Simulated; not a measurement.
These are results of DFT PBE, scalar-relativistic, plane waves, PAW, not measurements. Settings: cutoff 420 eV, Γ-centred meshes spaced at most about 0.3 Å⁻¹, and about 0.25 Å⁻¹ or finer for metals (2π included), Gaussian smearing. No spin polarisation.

These are static total energies at zero pressure.

Question: Which of these relaxed structures of Sc₃Ga₂As is the lowest in energy?
A. Space group P4/mmm (No. 123), tetragonal, a = 3.483 Å, c = 9.464 Å. Sc on a site of symmetry 4mm is surrounded by 4 As at 2.88 Å, 4 Ga at 2.99 Å, 1 Sc at 2.99 Å, 1 Sc at 3.24 Å and 4 Sc at 3.48 Å; Sc on a site of symmetry 4/mmm is surrounded by 8 Ga at 2.91 Å, 2 Sc at 3.24 Å and 4 Sc at 3.48 Å; around Ga lie 8 Sc at 2.91–2.99 Å, 1 Ga at 3.09 Å, 1 As at 3.19 Å and 4 Ga at 3.48 Å; As is surrounded by 8 Sc at 2.88 Å, 2 Ga at 3.19 Å and 4 As at 3.48 Å.
B. Space group P6/mmm (No. 191), hexagonal, a = 6.180 Å, c = 4.263 Å. Sc has 4 Ga at 2.78 Å, 4 Sc at 3.09 Å and 4 As at 3.75 Å; Ga has 6 Sc at 2.78 Å, 3 Ga at 3.57 Å and 3 As at 3.57 Å; As has 6 Ga at 3.57 Å and 12 Sc at 3.75 Å.

Answer: A. The other, B, lies 0.70 eV/atom higher. Both come from invented guesses.

Cells relaxed within their symmetry can be saddle points. Some candidate types were left out of the draw beforehand, so a known form may be missing.
